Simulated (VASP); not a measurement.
# SiC (Pm) in VASP: a series of runs, part 2 of 2

VASP 6.6.1. The steps go on from the part before.

## Step 3: Band structure, LDA

This run uses another cell than the first one, of 10.22 Å³/atom, 0.958 times its volume.

Contents of POSCAR:

```
SiC                                     
1.0
    0.0000000000      2.0315816678      2.0315816678
    4.5503766141      2.3639747608     -2.3639747608
   -4.3491870044      2.1624329084     -2.1624329084
  C               Si            
     4     4
Direct
     0.0000000000000000    0.8297432288017994    0.5999630025359829
     0.0000000000000000    0.4529162230750742    0.1516516629490948
     0.0000000000000000    0.7412143910398572    0.2772932756036465
     0.5000000000000000    0.7455788306714392    0.7183333098818159
     0.5000000000000000    0.8566167828947577    0.1149961337085504
     0.5000000000000000    0.4027898842264703    0.6321914440341841
     0.0000000000000000    0.1930736420289757    0.8007253140070089
     0.5000000000000000    0.2780670172616265    0.2048458572797169
```

Contents of INCAR.step1:

```
ALGO     = Normal         # electronic algorithm
EDIFF    = 1E-6           # SCF threshold, eV
ENCUT    = 300            # plane-wave cutoff, eV
GGA      = CA             # functional
ISIF     = 2              # what is computed and relaxed
ISMEAR   = 0              # smearing method
KPAR     = 2            
LASPH    = T              # aspherical terms in the spheres
LCHARG   = T              # write CHGCAR
LREAL    = F              # projectors in reciprocal space
LWAVE    = F              # write WAVECAR
NELM     = 100            # most SCF steps
PREC     = Accurate       # precision mode
SIGMA    = 0.02           # smearing width, eV
```

Contents of KPOINTS.step1:

```
k-points
0
Gamma
  4 3 3
```

Contents of INCAR.step2:

```
ALGO     = Normal         # electronic algorithm
EDIFF    = 1E-6           # SCF threshold, eV
ENCUT    = 300            # plane-wave cutoff, eV
GGA      = CA             # functional
ICHARG   = 11             # starting density
ISIF     = 2              # what is computed and relaxed
ISMEAR   = 0              # smearing method
KPAR     = 2            
LASPH    = T              # aspherical terms in the spheres
LCHARG   = F              # write CHGCAR
LREAL    = F              # projectors in reciprocal space
LWAVE    = F              # write WAVECAR
NELM     = 100            # most SCF steps
PREC     = Accurate       # precision mode
SIGMA    = 0.05           # smearing width, eV
```

Contents of KPOINTS.step2:

```
path GXSRAZGYX1A1TY,ZT
20
line-mode
reciprocal
 0.0000000000  0.0000000000  0.0000000000  G
 0.0000000000  0.3750000006  0.3750000006  X

 0.0000000000  0.3750000006  0.3750000006  X
 0.0000000000  0.0000000000  0.5000000000  S

 0.0000000000  0.0000000000  0.5000000000  S
 0.5000000000  0.0000000000  0.5000000000  R

 0.5000000000  0.0000000000  0.5000000000  R
 0.5000000000  0.3750000006  0.3750000006  A

 0.5000000000  0.3750000006  0.3750000006  A
 0.5000000000  0.0000000000  0.0000000000  Z

 0.5000000000  0.0000000000  0.0000000000  Z
 0.0000000000  0.0000000000  0.0000000000  G

 0.0000000000  0.0000000000  0.0000000000  G
 0.0000000000 -0.5000000000  0.5000000000  Y

 0.0000000000 -0.5000000000  0.5000000000  Y
 0.0000000000 -0.3750000006  0.6249999994  X1

 0.0000000000 -0.3750000006  0.6249999994  X1
 0.5000000000 -0.3750000006  0.6249999994  A1

 0.5000000000 -0.3750000006  0.6249999994  A1
 0.5000000000 -0.5000000000  0.5000000000  T

 0.5000000000 -0.5000000000  0.5000000000  T
 0.0000000000 -0.5000000000  0.5000000000  Y

 0.5000000000  0.0000000000  0.0000000000  Z
 0.5000000000 -0.5000000000  0.5000000000  T
```

Potentials or basis: VASP PAW LDA potentials, release 64 (C, Si).

On the command line:

```
cat potpaw_LDA.64/C/POTCAR potpaw_LDA.64/Si/POTCAR > POTCAR
cp INCAR.step1 INCAR
cp KPOINTS.step1 KPOINTS
mpirun -np 2 vasp_std > vasp.out
cp INCAR.step2 INCAR
cp KPOINTS.step2 KPOINTS
mpirun -np 2 vasp_std > vasp.out
```

OUTCAR:

```text
EDIFF = 1E-6
   ENCUT = 300
   GGA = CA
   ICHARG = 11
   ISIF = 2
   ISMEAR = 0
   LASPH = T
   LREAL = F
   NELM = 100
   PREC = Accurate

 ion  position               nearest neighbor table
   1  0.000  0.830  0.600-   3 1.63   4 1.70   4 1.70   7 1.99
   2  0.000  0.453  0.152-   3 1.55   8 1.82   8 1.82   7 1.97
   3  0.000  0.741  0.277-   2 1.55   1 1.63   5 1.90   5 1.90
   4  0.500  0.746  0.718-   1 1.70   1 1.70   6 1.84   5 2.00
   5  0.500  0.857  0.115-   3 1.90   3 1.90   4 2.00   8 2.27   6 2.99
   6  0.500  0.403  0.632-   4 1.84   8 2.15   7 2.22   7 2.22   5 2.99
   7  0.000  0.193  0.801-   2 1.97   1 1.99   6 2.22   6 2.22   8 2.50   8 2.50
   8  0.500  0.278  0.205-   2 1.82   2 1.82   6 2.15   5 2.27   7 2.50   7 2.50

  LATTYP: Found a simple monoclinic cell.
 ALAT       =     5.3167339379
 B/A-ratio  =     0.5403863314
 C/A-ratio  =     1.0620194901
 COS(beta)  =    -0.3186645063

  Lattice vectors:

 A1 = (  -4.3491870044,   2.1624329084,  -2.1624329084)
 A2 = (   0.0000000000,   2.0315816678,   2.0315816678)
 A3 = (   4.5503766141,   2.3639747608,  -2.3639747608)

Analysis of symmetry for initial positions (statically):
=====================================================================
 Subroutine PRICEL returns:
 Original cell was already a primitive cell.

 Routine SETGRP: Setting up the symmetry group for a
 simple monoclinic supercell.

 Subroutine GETGRP returns: Found  2 space group operations
 (whereof  2 operations were pure point group operations)
 out of a pool of  4 trial point group operations.

The static configuration has the point symmetry C_1h.

Analysis of symmetry for dynamics (positions and initial velocities):
=====================================================================
 Subroutine PRICEL returns:
 Original cell was already a primitive cell.

 Routine SETGRP: Setting up the symmetry group for a
 simple monoclinic supercell.

 Subroutine GETGRP returns: Found  2 space group operations
 (whereof  2 operations were pure point group operations)
 out of a pool of  4 trial point group operations.

The dynamic configuration has the point symmetry C_1h.

 Subroutine INISYM returns: Found  2 space group operations
 (whereof  2 operations are pure point group operations),
 and found     1 'primitive' translations

----------------------------------------------------------------------------------------

                                     Primitive cell

  volume of cell :      81.7559

  direct lattice vectors                    reciprocal lattice vectors
     0.000000000  2.031581668  2.031581668     0.000000000  0.246113660  0.246113660
     4.550376614  2.363974761 -2.363974761     0.107470095  0.108074460 -0.108074460
    -4.349187004  2.162432908 -2.162432908    -0.117486462  0.113073891 -0.113073891

  length of vectors
     2.873090348  5.646475066  5.316733938     0.348057276  0.186842178  0.198430034

  position of ions in fractional coordinates (direct lattice)
     0.000000000  0.829743229  0.599963003
     0.000000000  0.452916223  0.151651663
     0.000000000  0.741214391  0.277293276
     0.500000000  0.745578831  0.718333310
     0.500000000  0.856616783  0.114996134
     0.500000000  0.402789884  0.632191444
     0.000000000  0.193073642  0.800725314
     0.500000000  0.278067017  0.204845857

[... 57 lines left out ...]
  0.000000  0.335526  0.388158      0.004167
  0.000000  0.315789  0.394737      0.004167
 [... further k-points ...]
   k-points           NKPTS =    240   k-points in BZ     NKDIM =    240   number of bands    NBANDS=     21
   number of dos      NEDOS =    301   number of ions     NIONS =      8
   total plane-waves  NPLWV =  15360
   dimension x,y,z NGX =    16 NGY =   32 NGZ =   30
   dimension x,y,z NGXF=    32 NGYF=   64 NGZF=   60
   ions per type =               4   4
   NGX,Y,Z   is equivalent  to a cutoff of   9.26,  9.42,  9.38 a.u.
   NGXF,Y,Z  is equivalent  to a cutoff of  18.52, 18.84, 18.76 a.u.
 SYSTEM =  unknown system
   PREC   = accura    normal or accurate (medium, high low for compatibility)
   ISTART =      0    job   : 0-new  1-cont  2-samecut
   ICHARG =     11    charge: 1-file 2-atom 10-const
   ISPIN  =      1    spin polarized calculation?
   LNONCOLLINEAR =      F non collinear calculations
   LSORBIT =      F    spin-orbit coupling
   LASPH  =      T    aspherical Exc in radial PAW
   ENCUT  =  300.0 eV  22.05 Ry    4.70 a.u.   4.06  7.97  7.51*2*pi/ulx,y,z
   NELM   =    100;   NELMIN=  2; NELMDL=  0     # of ELM steps
   EDIFF  = 0.1E-05   stopping-criterion for ELM
   LREAL  =      F    real-space projection
   EDIFFG = 0.1E-04   stopping-criterion for IOM
   NSW    =      0    number of steps for IOM
   IBRION =     -1    ionic relax: 0-MD 1-quasi-New 2-CG
   NFREE  =      0    steps in history (QN), initial steepest desc. (CG)
   ISIF   =      2    stress and relaxation
   ISYM   =      2    0-nonsym 1-usesym 2-fastsym
   POTIM  = 0.5000    time-step for ionic-motion
   TEBEG  =    0.0;   TEEND  =   0.0 temperature during run
   PSTRESS=    0.0 pullay stress
   NELECT =      32.0000    total number of electrons
   NUPDOWN=      -1.0000    fix difference up-down
   EMIN   =  10.00;   EMAX   =-10.00  energy-range for DOS
   EFERMI =   0.00;   METHOD = LEGACY
   ISMEAR =     0;   SIGMA  =   0.05  broadening in eV -4-tet -1-fermi 0-gaus
   EFERMI_NEDOS =   21; number of points for ismear=-14 and -15
   IALGO  =     38    algorithm
   IMIX   =      4    mixing-type and parameters
     AMIX     =   0.40;   BMIX     =  1.00
     AMIX_MAG =   1.60;   BMIX_MAG =  1.00
  volume/ion in A,a.u.               =      10.22        68.96
  Fermi-wavevector in a.u.,A,eV,Ry     =   1.197526  2.262997 19.511697  1.434069
  Thomas-Fermi vector in A             =   2.333439
   LORBIT       =      0    0 simple, 1 ext, 2 COOP (PROOUT), +10 PAW based schemes
   GGA     = CA    functional components
   LHFCALC =     F    Hartree Fock is set to
   AEXX    =    0.0000 exact exchange contribution
   IVDW    =     0    specifies the selected vdW correction
   LEPSILON=     F    determine dielectric tensor
   LRPA    =     F    only Hartree local field effects (RPA)
 non-spin polarized calculation
 Gauss-broadening in eV      SIGMA  =   0.05
  energy-cutoff  :      300.00
  volume of cell :       81.76
 maximum number of plane-waves:       986

 number of electron      31.9999995 magnetization

 Free energy of the ion-electron system (eV)
  ---------------------------------------------------
  ext. energy  EPLUGINS =         0.00000000
  ---------------------------------------------------
  free energy    TOTEN  =       -57.77736016 eV

  energy without entropy =      -57.77437879  energy(sigma->0) =      -57.77586947

 E-fermi :   9.8300     XC(G=0): -11.6913

 val. band max:        9.8235423106   @ k =   0.0000  -0.2368   0.2368
 cond. band min:       9.8358340404   @ k =   0.4474  -0.5000   0.5000
 fundamental gap:      0.0122917299
 Fermi energy:         9.8300318876

 k-point     1 :       0.0000    0.0000    0.0000
  band No.  band energies     occupation
      1      -7.9722      2.00000
      2      -5.1842      2.00000
      3      -3.7173      2.00000
      4      -1.3756      2.00000
      5      -1.2757      2.00000
      6      -0.2977      2.00000
[... 565 lines left out ...]
     20      13.7702      0.00000
     21      14.4775      0.00000

 [... further k-points ...]

------------------------ aborting loop because EDIFF is reached ----------------------------------------

  FORCE on cell =-STRESS in cart. coord.  units (eV):
  Direction    XX          YY          ZZ          XY          YZ          ZX
  --------------------------------------------------------------------------------------
  -------------------------------------------------------------------------------------
  Total        3.3500151     -0.2865838     -0.2865838     -1.1551683     -2.7515168      1.1551683
  in kB       65.6505019     -5.6162043     -5.6162043    -22.6379217    -53.9216862     22.6379213
  external PRESSURE =      18.1393644 kB  Pullay stress =       0.0000000 kB

 VOLUME and BASIS-vectors are now :
 -----------------------------------------------------------------------------
  energy-cutoff  :      300.00
  volume of cell :       81.76
      direct lattice vectors                 reciprocal lattice vectors
     0.000000000  2.031581668  2.031581668     0.000000000  0.246113660  0.246113660
     4.550376614  2.363974761 -2.363974761     0.107470095  0.108074460 -0.108074460
    -4.349187004  2.162432908 -2.162432908    -0.117486462  0.113073891 -0.113073891

 POSITION                                       TOTAL-FORCE (eV/Angst)
 -----------------------------------------------------------------------------------
      1.16629      3.25887     -3.25887        -0.277676     -0.052077      0.052077
      1.40138      1.39862     -1.39862        -0.415298      0.044233     -0.044233
      2.16680      2.35184     -2.35184         0.143616     -0.122042      0.122042
      0.26850      4.33167     -2.30009         0.457986      0.192223     -0.192223
      3.39779      3.28948     -1.25790         0.149112      0.217971     -0.217971
     -0.91667      3.33505     -1.30347         1.507854      0.291959     -0.291959
     -2.60395      2.18794     -2.18794        -2.006152     -0.218774      0.218774
      0.37440      2.11610     -0.08452         0.440558     -0.353493      0.353493
 -----------------------------------------------------------------------------------
    total drift:                                0.035473      0.037508     -0.037508

  FREE ENERGIE OF THE ION-ELECTRON SYSTEM (eV)
  ---------------------------------------------------
  free  energy   TOTEN  =       -57.7773601576 eV

  energy  without entropy=      -57.7743787905  energy(sigma->0) =      -57.77586947
```

Run time: 33 s. Hardware: 2 MPI ranks of Intel Xeon Platinum 8375C at 2.90GHz (Ice Lake), shared host; peak memory 0.22 GiB.

The run converged, but a check on its numbers failed (symmetry, net force, bounds or a known fault of this set-up), so they aren't taken as properties of the crystal.

Caveat: the k mesh is coarse (spacing up to 0.55 Å⁻¹), so the values aren't converged; the cutoff lies under the usual one of these potentials, so the numbers hold a large basis-set error; the log is that of the step along the path at fixed density, whose energy, stress, charges and moments have no meaning.

## Step 4: Band structure, PBEsol

This run uses another cell than the first one, of 11.43 Å³/atom, 1.072 times its volume.

Contents of POSCAR:

```
SiC
1.0
    0.0000000000      2.2526106000      2.2526106000
    4.5052211900      2.2526106000     -2.2526106000
   -4.5052211900      2.2526106000     -2.2526106000
C Si
4 4
Direct
    0.0000000000      0.8750000000      0.6250000000
    0.0000000000      0.3750000000      0.1250000000
    0.0000000000      0.7500000000      0.2500000000
    0.5000000000      0.7500000000      0.7500000000
    0.5000000000      0.8750000000      0.1250000000
    0.5000000000      0.3750000000      0.6250000000
    0.0000000000      0.2500000000      0.7500000000
    0.5000000000      0.2500000000      0.2500000000
```

Contents of INCAR.step1:

```
  ALGO = Normal
  EDIFF = 1E-6
  ENCUT = 520
  GGA = PS
  ISIF = 2
  ISMEAR = 0
  KPAR = 2
  LASPH = True
  LCHARG = True
  LREAL = False
  LWAVE = False
  NELM = 80
  PREC = Accurate
  SIGMA = 0.02
```

Contents of KPOINTS.step1:

```
k-points
0
Gamma
  8 5 5
```

Contents of INCAR.step2:

```
  ALGO = Normal
  EDIFF = 1E-6
  ENCUT = 520
  GGA = PS
  ICHARG = 11
  ISIF = 2
  ISMEAR = 0
  KPAR = 2
  LASPH = True
  LCHARG = False
  LREAL = False
  LWAVE = False
  NELM = 80
  PREC = Accurate
  SIGMA = 0.05
```

KPOINTS.step2, as its differences from that of step 3:

```diff
@@ -1,3 +1,3 @@
 path GXSRAZGYX1A1TY,ZT
-20
+10
 line-mode
```

Potentials or basis: VASP PAW PBE potentials, release 64 (C, Si).

On the command line:

```
cat potpaw_PBE.64/C/POTCAR potpaw_PBE.64/Si/POTCAR > POTCAR
cp INCAR.step1 INCAR
cp KPOINTS.step1 KPOINTS
mpirun -np 2 vasp_std > vasp.out
cp INCAR.step2 INCAR
cp KPOINTS.step2 KPOINTS
mpirun -np 2 vasp_std > vasp.out
```

Wall time 2 min (2 MPI ranks of AMD EPYC 7R13 (Zen 3), shared host); peak memory 0.28 GiB.

The run converged. Its results:

```
Band gap along the path : none (metal or under the smearing width)
```

Levels at the corners of the path, in eV from the Fermi level:
```tsv
point	band 13	band 14	band 15	band 16	band 17	band 18	band 19	band 20
Γ	-1.29	-0.68	-0.17	0.18	0.50	0.82	2.16	2.96
X	-2.63	-2.30	-1.95	-0.67	1.49	2.15	2.73	3.83
X	-2.63	-2.30	-1.95	-0.67	1.49	2.15	2.73	3.83
S	-1.28	-1.19	-1.13	-0.51	1.01	2.71	3.01	3.10
S	-1.28	-1.19	-1.13	-0.51	1.01	2.71	3.01	3.10
R	-3.33	-3.10	-2.81	-2.34	1.04	1.69	2.58	3.39
R	-3.33	-3.10	-2.81	-2.34	1.04	1.69	2.58	3.39
A	-3.08	-2.19	-2.16	-1.69	0.15	1.39	1.41	2.81
A	-3.08	-2.19	-2.16	-1.69	0.15	1.39	1.41	2.81
Z	-5.05	-4.78	-2.24	-1.28	2.96	2.99	3.55	4.46
Z	-5.05	-4.78	-2.24	-1.28	2.96	2.99	3.55	4.46
Γ	-1.29	-0.68	-0.17	0.18	0.50	0.82	2.16	2.96
Γ	-1.29	-0.68	-0.17	0.18	0.50	0.82	2.16	2.96
Y	-2.43	-2.07	-1.96	-1.02	0.79	1.75	3.12	3.35
Y	-2.43	-2.07	-1.96	-1.02	0.79	1.75	3.12	3.35
X1	-2.63	-2.30	-1.95	-0.67	1.49	2.15	2.73	3.83
X1	-2.63	-2.30	-1.95	-0.67	1.49	2.15	2.73	3.83
A1	-3.08	-2.19	-2.16	-1.69	0.15	1.39	1.41	2.81
A1	-3.08	-2.19	-2.16	-1.69	0.15	1.39	1.41	2.81
T	-2.16	-1.85	-1.44	-1.12	-0.23	0.43	0.78	2.36
T	-2.16	-1.85	-1.44	-1.12	-0.23	0.43	0.78	2.36
Y	-2.43	-2.07	-1.96	-1.02	0.79	1.75	3.12	3.35
Z	-5.05	-4.78	-2.24	-1.28	2.96	2.99	3.55	4.46
T	-2.16	-1.85	-1.44	-1.12	-0.23	0.43	0.78	2.36
```

Caveat: the log is that of the step along the path at fixed density, whose energy, stress, charges and moments have no meaning; the PAW data sets were made with another functional, which shifts forces and pressure a little.
